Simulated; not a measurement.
Level of theory: DFT PBE, scalar-relativistic, plane waves, PAW. All cells share a 420 eV cutoff and Γ-centred k meshes spaced at most about 0.3 Å⁻¹ (about 0.25 or finer for metals, 2π included). No spin polarisation.

All energies are static (0 K, no zero-point motion).

Compare these two cells of Si₅P, each relaxed at this level.

A.

```xyz
6
Lattice="3.4094 0.0000 0.0000 -1.7047 2.9526 0.0000 0.0000 0.0000 9.5280" Properties=species:S:1:pos:R:3 pbc="T T T"
Si    1.7047    0.9842    8.0024
Si    0.0000    0.0000    0.0000
Si    1.7047    0.9842    1.5256
Si    0.0000    0.0000    3.1962
Si    0.0000    0.0000    6.3318
P     1.7047    0.9842    4.7640
```

B.

```xyz
6
Lattice="4.1004 0.0000 0.0000 0.0000 2.8314 5.4847 0.0000 -2.8314 5.4847" Properties=species:S:1:pos:R:3 pbc="T T T"
Si    2.0502   -1.6639    7.6669
Si    2.0502    1.6639    7.6669
Si    0.0000    1.6497    3.3165
Si    0.0000   -1.6497    3.3165
Si    2.0502    0.0000    5.9977
P     0.0000    0.0000    4.9435
```

Question: Which would you expect to be lower, and how large is the difference?

Answer: B is lower, by 219 meV/atom. A has space group P-6m2 (No. 187), 16.0 Å³/atom and no gap on its mesh; B has space group Amm2 (No. 38), 21.2 Å³/atom and no gap. Counting Si atoms around P (those within 1.25 times the shortest such distance or 1.15 times the sum of covalent radii, 1.27 where that leaves under three), A has P 6 and B has P 4. A and B both hold Si–Si nets. The lower one is the more open, so pressure narrows the difference. Even the lower one lies +0.13 eV/atom against the reference forms of the elements (uncorrected), so neither is stable at this level. Origin: A, invented; B, invented, then shaken at random and relaxed again.

Cells relaxed within their symmetry can be saddle points.
